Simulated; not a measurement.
# LaAs (110): surface energy and levels

This session takes LaAs and sets out to compute energy, relaxation and work function or band edges of the (110) face.

Program: an electronic-structure code. Level of theory: DFT PBE, scalar-relativistic, plane waves, PAW. These are calculated values, not measurements.

4 further runs of the same task are left out: 3 that didn't finish, 1 set aside as unsound or not needed.

## 1. Starting point

It takes space group Fm-3m (No. 225, cubic). The conventional cell has a = 6.194 Å, b = 6.194 Å, c = 6.194 Å, α = 90.00°, β = 90.00°, γ = 90.00°. Around La (site symmetry m-3m) lie 6 As at 3.10 Å. As (site symmetry m-3m) has 6 La at 3.10 Å as nearest neighbours.

As a file:

```cif
data_structure
_symmetry_space_group_name_H-M 'P 1'
_symmetry_Int_Tables_number 1
_cell_length_a 4.3799
_cell_length_b 4.3799
_cell_length_c 4.3799
_cell_angle_alpha 60.000
_cell_angle_beta 60.000
_cell_angle_gamma 60.000
_cell_volume 59.41
loop_
_atom_site_label
_atom_site_type_symbol
_atom_site_fract_x
_atom_site_fract_y
_atom_site_fract_z
_atom_site_occupancy
La1 La 0.50000 0.50000 0.50000 1
As1 As 0.00000 0.00000 0.00000 1
```

This cell was relaxed beforehand with the same method: volume 29.71 Å³/atom, gap on the mesh none (metal).

## 2. Bulk reference on the slab's mesh

input.yaml reads:

```yaml
crystal:
  lattice:
    - [4.3798773212, 0.0, 0.0]
    - [0.0, 6.1940819092, 0.0]
    - [2.1899386606, 3.0970409546, 2.1899386606]
  atoms:
    - { symbol: La, position: [0.0, 0.5, 0.0] }
    - { symbol: As, position: [0.0, 0.0, 0.0] }
basis:
  ecutwfc: 420
kpoints:
  mp_grid: { grid: [8, 6, 16] }
hamiltonian:
  xc: pbe
scf:
  occupations: { method: gaussian, width: 0.1 }
output:
  forces: true
  stress: true
  eigenvalues: true
```

Command:

```
> dft run input.yaml --threads 2 --pin off --max-ram 5632MiB --backend cpu --events-out ev --progress --plain --runs-dir out
```

What it wrote, shortened:

```text
Warning: crystal.symmetry: narrowed to the stabiliser of the k-point mesh — unitary ops 48 → 4; excluded 44 operations that carry a point of the 8×6×16 mesh (shift [0, 0, 0]) off the mesh (the run samples exactly the mesh kpoints.mp_grid names, as under crystal.symmetry.detect: false, and [...]
Warning: RAYON_NUM_THREADS=2 ignored (pool sized by the plan → 2); use --threads N
[...]
Pseudopotentials: kind: paw
Pseudopotential: La, paw, valence charge 11, recommended cutoff 420 eV (normal), La.paw
Pseudopotential: As, paw, valence charge 15, recommended cutoff 420 eV (normal), As.paw
Functional definition: PBE
[...]
Crystal: 2 atoms, lattice volume = 59.412 Å³
Basis set: ecut = 420 eV, 1211 PW (Γ), exchange–correlation on 60×90×60 points (8 copies of the dense FFT grid, shifted against one another)
Bands: 17, of which v1, the nominal top of the filled ones, is band 13 counted from 1 (12 counted from 0)
Symmetry: 4 space group operations
k-points: 226 of 768
[...]
SCF iter   1: F=—  HF=-11109.365272 eV  |F-HF|=—  |Δ(HF+E_count)|=         —  Δρ=9.62e-4  dr2=9.14e-4  ethr=1.77e-3  ⟨swp⟩=4.0  Hψ=15575  notcnv=0
[...]
SCF iter   6: F=-11109.364619 eV  HF=-11109.364619 eV  |F-HF|=9.09e-12  |Δ(HF+E_count)|=   1.86e-8  Δρ=1.29e-6  dr2=3.97e-10  ethr=4.64e-11  ⟨swp⟩=2.3  Hψ=14870  notcnv=0
[...]
SCF converged after 6 iterations
Free energy (F): -11109.364619 eV
[...]
E sigma→0 (E₀):  -11109.364227 eV
Entropy (-TS):   -0.000785 eV (-0.392 meV/atom)
Fermi energy:    9.726643 eV
[...]
--- Forces (eV/Å), atoms counted from 1 ---
  atom   1  La    -0.00000000     0.00000000     0.00000000
  atom   2  As     0.00000000     0.00000000     0.00000000
[...]
--- Stress (GPa, compression-positive) ---
        0.028425       0.000000      -0.000000
        0.000000      -0.016684      -0.000787
       -0.000000      -0.000787      -0.001279
  P = ⅓ Tr σ = 0.0035 GPa (0.035 kbar)
--- Band table (eV; the first three rows and the last of 226) ---
  k-point 0: bands = ["-24.2630", "-24.2623", "-24.2524", "-24.2520", "-24.2517", "-22.4114", "-5.9680", "-5.9679", "-5.9675", "-0.1183", "9.8014", "9.8018", "9.8020", "11.3684", "11.3685", "11.3689", "11.9919"]
[...]
```

It took 6.5 s on 2 threads of Arm Neoverse V1, shared host; peak memory 0.5 GiB.

Bulk reference and slab share their plane, in-plane mesh and smearing. Its energy with the smearing taken to zero: -5554.6821 eV/atom.

## 3. Cutting the (110) slab

Planes are indexed in the bulk's conventional cell (Fm-3m (No. 225)), a = 6.194 Å, b = 6.194 Å, c = 6.194 Å, α = 90.00°, β = 90.00°, γ = 90.00°.

Cut from the relaxed bulk: a (110) slab, 8.8 Å thick as cut, with 15 Å of vacuum; its outer planes are LaAs (top) and LaAs (bottom).

The slab as cut. Layers, bottom to top:

```csv
plane,atoms per cell,height over the lowest (Å)
1,LaAs,0.00
2,LaAs,2.19
3,LaAs,4.38
4,LaAs,6.57
5,LaAs,8.76
```

## 4. The slab as cut, atoms at the bulk's places

The cell repeats along c, and a dipole correction in the vacuum removes the field between the copies.

input.yaml reads:

```yaml
crystal:
  lattice:
    - [4.3798773212, 0.0, 0.0]
    - [0.0, 6.1940819092, 0.0]
    - [0.0, 0.0, 23.7597546424]
  atoms:
    - { symbol: La, position: [0.5, 0.0, 0.3156598253] }
    - { symbol: As, position: [0.5, 0.5, 0.3156598253] }
    - { symbol: La, position: [0.0, 0.5, 0.4078299127] }
    - { symbol: As, position: [0.0, 0.0, 0.4078299127] }
    - { symbol: La, position: [0.5, 0.0, 0.5] }
    - { symbol: As, position: [0.5, 0.5, 0.5] }
    - { symbol: La, position: [0.0, 0.5, 0.5921700873] }
    - { symbol: As, position: [0.0, 0.0, 0.5921700873] }
    - { symbol: La, position: [0.5, 0.0, 0.6843401747] }
    - { symbol: As, position: [0.5, 0.5, 0.6843401747] }
basis:
  ecutwfc: 420
kpoints:
  mp_grid: { grid: [8, 6, 1] }
hamiltonian:
  xc: pbe
scf:
  occupations: { method: gaussian, width: 0.1 }
output:
  forces: true
  eigenvalues: true
  write_density: true
  write_potential: true
  elf: true
  volumetric_format: npy
efield:
  axis: 3
  dipole_correction: true
  ramp_width: 0.04
```

Command:

```
> dft run input.yaml --threads 2 --pin off --max-ram 5632MiB --backend cpu --events-out ev --progress --plain --runs-dir out
```

What it wrote:

```text
Warning: RAYON_NUM_THREADS=2 ignored (pool sized by the plan → 2); use --threads N
Engine: dft, aarch64-unknown-linux-gnu
[... 4 set-up lines as earlier in the session ...]
  parameter kappa = 0.804
  parameter beta = 0.06672455060314922
  exchange = pbe_x(kappa = kappa, mu = beta*pi^2/3)
  correlation = pbe_c(beta = beta)
Crystal: 10 atoms, lattice volume = 644.586 Å³
Basis set: ecut = 420 eV, 12581 PW (Γ), exchange–correlation on 60×90×320 points (8 copies of the dense FFT grid, shifted against one another)
Bands: 78, of which v1, the nominal top of the filled ones, is band 65 counted from 1 (64 counted from 0)
[... 1 set-up line as earlier in the session ...]
k-points: 20 of 48
Non-local potential: La, projectors of the file, l = 0: 3, l = 1: 2, l = 2: 2, l = 3: 3
Non-local potential: As, projectors of the file, l = 0: 2, l = 1: 2, l = 2: 3, l = 3: 1
PAW form: soft (Blöchl's): semilocal exchange-correlation on the pseudo side does not see the compensation charge
PAW one-centre angular grid: La, 590 points (default); XC on 64 Gauss nodes
PAW one-centre angular grid: As, 590 points (default); XC on 64 Gauss nodes
Initial density: superposition of atomic densities (neutral atoms: chi_scale 0, normalization atom), corrected by the library's trained network
Initial wavefunctions: pseudopotential atomic-orbital guess
Functional: x = pbe(κ = 0.804, μ = 0.2195149727645171), c = pbe(β = 0.06672455060314922)
SCF iter   1: F=—  HF=-55542.849430 eV  |F-HF|=—  |Δ(HF+E_count)|=         —  Δρ=1.46e-3  dr2=1.97e-2  ethr=1.77e-3  p=0.000 e·Å  D=5.24e-14 V/Å  ΔV_dip=-0.00 eV  dr2_dipole=1.01e-8  V_vac-E_F(+/−)=3.21/3.21 eV  ⟨swp⟩=8.3  Hψ=6368  notcnv=0
efield: sawtooth ramp at fractional position 0.9800 (placed from the atoms, in the widest stretch of the axis that holds none; the zero of the levels goes with the place), width 0.0400; the density the first Hamiltonian is built on has a dipole p = 0.000 e·Å; the dipole correction subtracts the counter field D = 5.24e-14 V/Å, which shifts the + side's vacuum level by -0.00 eV against the − side's; the planar-averaged density in the ramp window peaks in size at 4.9e-5 e/Å³
preconditioner: auto → LDOS  [metal: Δε(μ)=0.018 eV  Ē_g=4.674 eV  σ=0.100 eV  W_gap=0.10  n_scr=104 (ndim 8)  ℏωp=9.3 eV  f_vac=0.482  D(μ)=2.75/eV (n_scr^D=6)  β→1.0]
SCF iter   2: F=—  HF=-55542.850233 eV  |F-HF|=—  |Δ(HF+E_count)|=   8.03e-4  Δρ=1.03e-3  dr2=1.61e-2  ethr=1.52e-5  p=0.000 e·Å  D=3.82e-5 V/Å  ΔV_dip=-0.00 eV  dr2_dipole=5.82e-9  V_vac-E_F(+/−)=3.11/3.11 eV  ⟨swp⟩=3.1  Hψ=2944  notcnv=0  defer=129
SCF iter   3: F=—  HF=-55542.846170 eV  |F-HF|=—  |Δ(HF+E_count)|=   4.06e-3  Δρ=2.31e-4  dr2=7.36e-4  ethr=1.24e-5  p=0.000 e·Å  D=1.02e-5 V/Å  ΔV_dip=-0.00 eV  dr2_dipole=5.46e-9  V_vac-E_F(+/−)=3.11/3.11 eV  ⟨swp⟩=2.9  Hψ=2467  notcnv=0  defer=129
SCF iter   4: F=—  HF=-55542.846251 eV  |F-HF|=—  |Δ(HF+E_count)|=   8.19e-5  Δρ=7.98e-5  dr2=1.09e-4  ethr=5.66e-7  p=-0.000 e·Å  D=-1.87e-6 V/Å  ΔV_dip=0.00 eV  dr2_dipole=1.77e-10  V_vac-E_F(+/−)=3.12/3.12 eV  ⟨swp⟩=2.0  Hψ=2742  notcnv=0  defer=129
SCF iter   5: F=—  HF=-55542.846253 eV  |F-HF|=—  |Δ(HF+E_count)|=   1.79e-6  Δρ=2.97e-5  dr2=1.07e-5  ethr=8.41e-8  p=-0.000 e·Å  D=-6.73e-8 V/Å  ΔV_dip=0.00 eV  dr2_dipole=1.43e-11  V_vac-E_F(+/−)=3.12/3.12 eV  ⟨swp⟩=2.0  Hψ=2741  notcnv=0  defer=129
SCF iter   6: F=—  HF=-55542.846262 eV  |F-HF|=—  |Δ(HF+E_count)|=   8.66e-6  Δρ=1.56e-5  dr2=4.70e-6  ethr=8.23e-9  p=-0.000 e·Å  D=-5.66e-7 V/Å  ΔV_dip=0.00 eV  dr2_dipole=9.64e-12  V_vac-E_F(+/−)=3.12/3.12 eV  ⟨swp⟩=2.1  Hψ=2314  notcnv=0  defer=126
SCF iter   7: F=—  HF=-55542.846263 eV  |F-HF|=—  |Δ(HF+E_count)|=   9.19e-7  Δρ=5.37e-6  dr2=3.21e-7  ethr=3.62e-9  p=0.000 e·Å  D=6.79e-8 V/Å  ΔV_dip=-0.00 eV  dr2_dipole=7.52e-12  V_vac-E_F(+/−)=3.12/3.12 eV  ⟨swp⟩=2.0  Hψ=1902  notcnv=0  defer=126
SCF iter   8: F=-55542.846263 eV  HF=-55542.846263 eV  |F-HF|=1.88e-8  |Δ(HF+E_count)|=   4.51e-7  Δρ=1.92e-6  dr2=5.81e-8  ethr=7.69e-11  p=-0.000 e·Å  D=-3.69e-8 V/Å  ΔV_dip=0.00 eV  dr2_dipole=6.03e-14  V_vac-E_F(+/−)=3.12/3.12 eV  ⟨swp⟩=20.6  Hψ=13092  notcnv=0
SCF 1 converged in 8 iterations: F = -55542.846263 eV  dr2 = 5.81e-8
  Residual-converged pass: ⟨swp⟩=1.0  Hψ=1640  notcnv=0  max |occ|·‖R‖ = 7.0e-9 eV (tolerance 1.0e-8 eV)  dr2=5.81e-8  dr2_onsite=3.52e-9  max |Δocc| = 1.9e-11
WARN: The output density's exchange-correlation potential varies sharply where the density is thin. Do not read a vacuum level from v_tot or v_xc, or from such a field of the output density. On a cell that repeats whose density bears no net charge and no dipole along the vacuum's axis use v_es (v_loc + v_h of the components); under efield.dipole_correction with no amplitude use v_es + v_field, which holds any external_charges[].barrier, or the levels of the report's work_function block, which leave it out; under a non-zero efield.amplitude the vacuum is tilted and has no level; on a cell that repeats and bears such a dipole with no correction it is tilted too, and efield.dipole_correction with no amplitude gives each side of its ramp a level where efield: is served; in a cell that repeats whose density bears a net charge (total_charge, or a fill off its count) it is curved and has none; of a slab under crystal.periodic whose density bears no net charge use v_es, which has a level on each side, short of where the two are joined; of another it falls or rises all the way out and has none; of a slab beside external_charges read slab_vacuum_level instead, which it has where they leave it neutral. The grid or the basis barely resolves most such structure, and the values can differ between equally converged runs; as a rule a tighter scf.convergence.dr2_threshold does not remove it. Where the density itself ripples (under the LDA too) a higher basis.ecutwfc lessens it. The files hold the spikes' plane waves up to the density's cutoff. Files: v_tot_of_output_density and the like, and their columns of v_z.tsv (output.write_potential); v_xc_of_output_density and the like, and their columns of v_comp_z.tsv (output.write_potential_components). Measured: with its Gaussian average of σ = 0.25 Å subtracted twice, the exchange-correlation potential is over 0.1 eV at 397 of the grid points where the equally averaged density (valence and model cores) is under 1e-3 e/Å³, and 1.50 eV at the most among them, at an averaged density of 9.5e-8 e/Å³. The input density's (outcome.potential() and, of a run that writes arrays, v_tot and v_xc) is over 0.1 eV, so measured, at 2 points of its own thin density, 0.130 eV at the most. See output.write_potential in the manual, Limitations
SCF converged after 8 iterations
Free energy (F): -55542.846263 eV
Harris-Foulkes:  -55542.846263 eV  (|F-HF|=1.88e-8)
Internal energy: -55542.832420 eV  (E = F + TS)
E sigma→0 (E₀):  -55542.839341 eV
Entropy (-TS):   -0.013844 eV (-1.384 meV/atom)
Fermi energy:    3.001444 eV
Dipole field:    D = -0.000000 V/Å  (p = -0.000001 e·Å, saw-weighted, corrected)
Work function:   Φ+ = 3.1190 eV   Φ− = 3.1190 eV
Levels:          The Fermi level and band energies are counted from a zero that moves with the ramp; work functions are not
--- Per-component energies (eV) ---
  E_band       = -2284.019445
  E_kinetic    = 1464.737132
  E_local      = -77692.462344  (includes V_loc(G=0)·N_el)
  E_nonlocal   = -2873.262946
  E_hartree    = 38553.135294
  E_xc         = -1088.396521
  E_vxc        = -1128.013847  (∫ρ·V_xc dr)
  E_paw        = -36260.616574  (= ΣΔE_a)
  E_vpaw       = 838.733256  (= ΣTr[D̂ρ^β])
  E_aug_tail   = 0.000044  (compensation charges beyond the density's cutoff)
  E_efield     = 0.000000  (sawtooth field / dipole correction)
  E_vefield    = 0.000000  (∫n·V_field dr)
  E_ewald      = 22354.033495
  E_smearing   = -0.013844  (= −TS)
  E_closure    = -0.000000  (closes the sum)
  Σ components = -55542.846263   (vs F -55542.846263, Δ=0.00e0)
--- Forces (eV/Å), atoms counted from 1 ---
  atom   1  La     0.00000000     0.00000000     0.97991446
  atom   2  As     0.00000000     0.00000000     0.02861613
  atom   3  La    -0.00000000     0.00000000    -0.43146242
  atom   4  As    -0.00000000     0.00000000    -0.65445796
  atom   5  La     0.00000000     0.00000000     0.00000116
  atom   6  As     0.00000000     0.00000000     0.00000257
  atom   7  La     0.00000000     0.00000000     0.43146221
  atom   8  As     0.00000000     0.00000000     0.65445604
  atom   9  La    -0.00000000     0.00000000    -0.97991530
  atom  10  As    -0.00000000     0.00000000    -0.02861922
  max |Σ_I F_I| component: 2.33e-6 eV/Å
--- Band table (eV; the first three rows and the last of 20) ---
  k-point 0: bands = ["-31.5440", "-31.5438", "-31.5358", "-31.5355", "-31.5259", "-31.5256", "-31.5236", "-31.5235", "-31.5160", "-31.5160", "-31.2701", "-31.2683", "-31.2603", "-31.2550", "-31.2506", "-30.9990", "-30.9990", "-30.9964", "-30.9964", "-30.9807", "-30.9807", "-30.9794", "-30.9794", "-30.9704", "-30.9704", "-30.3019", "-30.3019", "-29.5836", "-29.2284", "-29.2242", "-14.1437", "-14.1315", "-13.9807", "-13.9804", "-13.8439", "-13.8430", "-13.4076", "-13.3637", "-13.2511", "-13.1094", "-13.0308", "-12.9845", "-12.9394", "-12.8488", "-12.8333", "-7.0688", "-6.6532", "-6.6204", "-6.0862", "-5.9720", "0.2151", "0.7234", "1.1964", "1.2038", "1.4628", "1.5167", "1.6152", "1.8037", "1.8586", "1.9519", "2.4491", "2.6563", "2.7009", "2.7608", "2.9577", "3.1748", "3.7739", "3.7925", "4.0169", "4.1318", "4.2631", "4.2850", "4.3166", "4.3615", "4.3662", "4.3890", "4.4061", "4.4193"]
  k-point 1: bands = ["-31.5440", "-31.5438", "-31.5358", "-31.5354", "-31.5258", "-31.5254", "-31.5236", "-31.5235", "-31.5160", "-31.5160", "-31.2699", "-31.2683", "-31.2603", "-31.2550", "-31.2506", "-30.9990", "-30.9990", "-30.9963", "-30.9963", "-30.9807", "-30.9807", "-30.9787", "-30.9787", "-30.9704", "-30.9704", "-30.3028", "-30.3028", "-29.5837", "-29.2290", "-29.2245", "-14.1471", "-14.1339", "-13.9803", "-13.9800", "-13.8520", "-13.8512", "-13.4209", "-13.3872", "-13.2492", "-13.0876", "-13.0244", "-12.9988", "-12.9349", "-12.8508", "-12.8334", "-6.9772", "-6.5732", "-6.5566", "-6.0137", "-5.8960", "0.1112", "0.5266", "1.0922", "1.1364", "1.1657", "1.4169", "1.5684", "1.6111", "1.8139", "1.8819", "2.0519", "2.1036", "2.5857", "2.6883", "2.9646", "3.0747", "3.7908", "3.7988", "4.0042", "4.2099", "4.2735", "4.2796", "4.3350", "4.3586", "4.3597", "4.3817", "4.3962", "4.4018"]
  k-point 2: bands = ["-31.5440", "-31.5438", "-31.5357", "-31.5353", "-31.5255", "-31.5251", "-31.5236", "-31.5235", "-31.5160", "-31.5160", "-31.2694", "-31.2683", "-31.2603", "-31.2549", "-31.2506", "-30.9990", "-30.9990", "-30.9961", "-30.9961", "-30.9807", "-30.9807", "-30.9773", "-30.9773", "-30.9704", "-30.9704", "-30.3045", "-30.3045", "-29.5840", "-29.2301", "-29.2251", "-14.1541", "-14.1388", "-13.9795", "-13.9792", "-13.8686", "-13.8671", "-13.4469", "-13.4222", "-13.2454", "-13.0770", "-13.0080", "-13.0052", "-12.9300", "-12.8549", "-12.8335", "-6.7816", "-6.4259", "-6.4034", "-5.8604", "-5.7338", "-0.1326", "0.1258", "0.6232", "0.7681", "1.0697", "1.0935", "1.2487", "1.3189", "1.4806", "1.5407", "1.7316", "1.8226", "2.4502", "2.5618", "2.9200", "2.9934", "3.7960", "3.8644", "4.0427", "4.1509", "4.2865", "4.3153", "4.3467", "4.3586", "4.3617", "4.4047", "4.4132", "4.4157"]
  k-point 19: bands = ["-31.5470", "-31.5454", "-31.5353", "-31.5351", "-31.5243", "-31.5242", "-31.5236", "-31.5235", "-31.5161", "-31.5161", "-31.2700", "-31.2684", "-31.2604", "-31.2546", "-31.2506", "-31.0000", "-31.0000", "-30.9956", "-30.9956", "-30.9807", "-30.9807", "-30.9763", "-30.9763", "-30.9704", "-30.9704", "-30.2946", "-30.2945", "-29.5714", "-29.2192", "-29.2115", "-14.2019", "-14.1982", "-14.0920", "-14.0848", "-13.8603", "-13.8577", "-13.5690", "-13.4233", "-13.3211", "-13.0692", "-13.0549", "-13.0260", "-13.0041", "-12.9995", "-12.8823", "-6.5422", "-6.2657", "-6.2198", "-5.6462", "-5.5680", "-0.2242", "-0.1208", "0.5282", "0.5778", "0.8644", "1.0151", "1.1459", "1.1725", "1.2068", "1.3277", "1.4084", "1.6186", "1.6641", "2.0470", "2.0540", "4.1915", "4.2130", "4.3156", "4.3277", "4.3328", "4.3351", "4.3580", "4.3771", "4.3826", "4.4017", "4.4055", "4.4101", "4.4139"]
```

Wall time 87 s (2 threads of Arm Neoverse V1, shared host); peak memory 1.3 GiB.

From the log: work function 3.12 eV.

Plane-averaged electrostatic potential energy of an electron across the slab, counted from the Fermi level:

z (Å), V (eV) and a bar:
```
     1.78       3.12 ##############################
     2.08       3.12 ##############################
     2.67       3.12 ##############################
     2.97       3.12 ##############################
     3.56       3.11 ##############################
     3.86       3.11 ##############################
     4.16       3.10 ##############################
     4.75       3.05 ##############################
     5.05       3.00 ##############################
     5.35       2.89 #############################
     5.94       2.29 ###########################
     6.24       1.49 ########################
     6.83      -3.40 #######
     7.13      -5.30 
     7.42      -5.35 
     8.02      -4.71 ###
     8.32      -2.24 ###########
     8.91      -2.53 ##########
     9.21      -4.83 ##
     9.50      -5.29 #
    10.10      -5.21 #
    10.39      -3.38 #######
    10.99      -1.80 #############
    11.29      -4.33 ####
    11.58      -5.43 
    12.18      -5.43 
    12.47      -4.33 ####
    12.77      -1.80 #############
    13.36      -3.38 #######
    13.66      -5.21 #
    14.26      -5.29 #
    14.55      -4.83 ##
    14.85      -2.53 ##########
    15.44      -2.24 ###########
    15.74      -4.71 ###
    16.33      -5.35 
    16.63      -5.30 
    16.93      -3.40 #######
    17.52       1.49 ########################
    17.82       2.29 ###########################
    18.41       2.89 #############################
    18.71       3.00 ##############################
    19.01       3.05 ##############################
    19.60       3.10 ##############################
    19.90       3.11 ##############################
    20.20       3.11 ##############################
    20.79       3.12 ##############################
    21.09       3.12 ##############################
    21.68       3.12 ##############################
    21.98       3.12 ##############################
```

Density in a lattice plane of the grid's cell (edges 6.19 and 23.76 Å, at 0.500 of the third edge), which holds La and As.

Ten even steps from ' ' (0.00 e/Å³) to '@' (29.33 e/Å³):
```
            
            
            
            
            
      ==    
            
            
            
      @@    
            
            
            
      ==    
            
            
            
            
            
            
```
Columns run along the first of these edges and rows up along the second, over one cell in 6 and 20 even steps from the bottom left corner. Atoms in the plane (fractional): La at (0.00, 0.32), As at (0.50, 0.32), La at (0.00, 0.50), As at (0.50, 0.50), La at (0.00, 0.68), As at (0.50, 0.68).

ELF in the same plane.

Ten even steps from '0' (0.00) to '9' (0.82):
```
000000
000000
000000
003330
307870
378387
938783
111211
607870
088288
607870
111211
938783
378387
307870
003330
000000
000000
000000
000000
```
Columns run along the first of these edges and rows up along the second, over one cell in 6 and 20 even steps from the bottom left corner. Atoms in the plane (fractional): La at (0.00, 0.32), As at (0.50, 0.32), La at (0.00, 0.50), As at (0.50, 0.50), La at (0.00, 0.68), As at (0.50, 0.68).

Both are smooth fields of the valence electrons: close to the nuclei they are not physical.

Maxima of ELF outside the ion cores: 0.78 beside As, off the lines to its neighbours, 1.3 Å from As.

[end of part 1 of 2]
